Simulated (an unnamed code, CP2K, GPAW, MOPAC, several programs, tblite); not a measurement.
**What each method gives for LiTlS2 (ordering on wurtzite)**

An ordered 4-atom cell of LiTlS2 on the wurtzite lattice (P3m1), relaxed with r2SCAN in the unnamed code, was computed with several methods. Space group P3m1 (No. 156), trigonal; conventional cell a = 4.064 Å, c = 6.691 Å, 23.93 Å³ an atom. Li has 4 S at 2.40–2.57 Å; Tl has 4 S at 2.41–2.63 Å; S has 1 Li at 2.57 Å and 3 Tl at 2.63 Å; S has 3 Li at 2.40 Å and 1 Tl at 2.41 Å. These are computed values for a spin-unpolarised cell that may be hypothetical; none is a measurement.

```cif
data_structure
_symmetry_space_group_name_H-M 'P 1'
_symmetry_Int_Tables_number 1
_cell_length_a 4.0645
_cell_length_b 4.0645
_cell_length_c 6.6912
_cell_angle_alpha 90.000
_cell_angle_beta 90.000
_cell_angle_gamma 120.000
_cell_volume 95.73
loop_
_atom_site_label
_atom_site_type_symbol
_atom_site_fract_x
_atom_site_fract_y
_atom_site_fract_z
_atom_site_occupancy
Li1 Li 0.33333 0.66667 0.97029 1
Tl1 Tl 0.66667 0.33333 0.53234 1
S1 S 0.33333 0.66667 0.35446 1
S2 S 0.66667 0.33333 0.89292 1
```

Gaps and times are for a single point on this cell; volume and bulk modulus come from each method's own relaxation or energy curve at fixed shape, which is too stiff where a cell has free coordinates or axes. Times are rough, from shared hosts (Intel Xeon Platinum 8488C), and each method has its own mesh and cell size. A double dagger marks a value from a curve with shape and coordinates held. PM7 (MOPAC), GFN1-xTB (tblite), GFN2-xTB (tblite) treat a cluster of cells at its zone centre, which samples few k points: where these miss a band edge, the gap comes out too large for that reason alone. Gaps from k meshes are read at a limited set of points (mesh, symmetry points, PBE's band edges), so each method's own least gap may be somewhat smaller. xTB and the PM methods were fitted mostly to molecules, and can miss a solid's gap by electronvolts. Minimal bases can be far off for gaps. GLLB-SC's gap includes the derivative discontinuity. d marks a direct gap, i an indirect one (no mark: not told apart), a dash a value that wasn't computed or didn't pass its checks.

```tsv
method	kind	gap (eV)	own volume (Å³/atom)	bulk modulus (GPa)	atoms computed	processor time
light PBE (260 eV and a coarse mesh)	light plane-wave	0.08 d	24.71‡	40‡	4	1.5 s
GFN1-xTB (tblite)	tight binding	0	24.57‡	46‡	72	–
PBE	semilocal	0.08 d	24.65	41‡	4	9.1 s
GFN2-xTB (tblite)	tight binding	0	–	–	72	–
r2SCAN	semilocal	0.35 d	23.93	48‡	4	21 s
PBE/single zeta (GPAW)	small basis	0	–	–	4	–
PBE/SZV (CP2K)	small basis	0	25.13‡	48‡	4	–
GLLB-SC (GPAW)	model potential	0.96	–	–	4	–
PBE/DZVP (CP2K)	small basis	0.03 d	24.97‡	41‡	4	–
PM7 (MOPAC)	semi-empirical	5.23	–	–	72	–
```

Against r2SCAN (0.35 eV) and with closed or daggered gaps left aside, the nearest gap at the points sampled is that of light PBE (260 eV and a coarse mesh) (-0.27 eV) and the farthest that of PM7 (MOPAC) (+4.88 eV). r2SCAN is only a yardstick of convenience: semilocal gaps usually lie below measured ones, which GLLB-SC and hybrids aim to mend.

Volumes against r2SCAN's: PBE +3.0 %.

Spin-orbit coupling is left out; in compounds of Pb, Bi, Tl or Hg it can lower a gap by up to about 1 eV, split its edges or invert the bands.
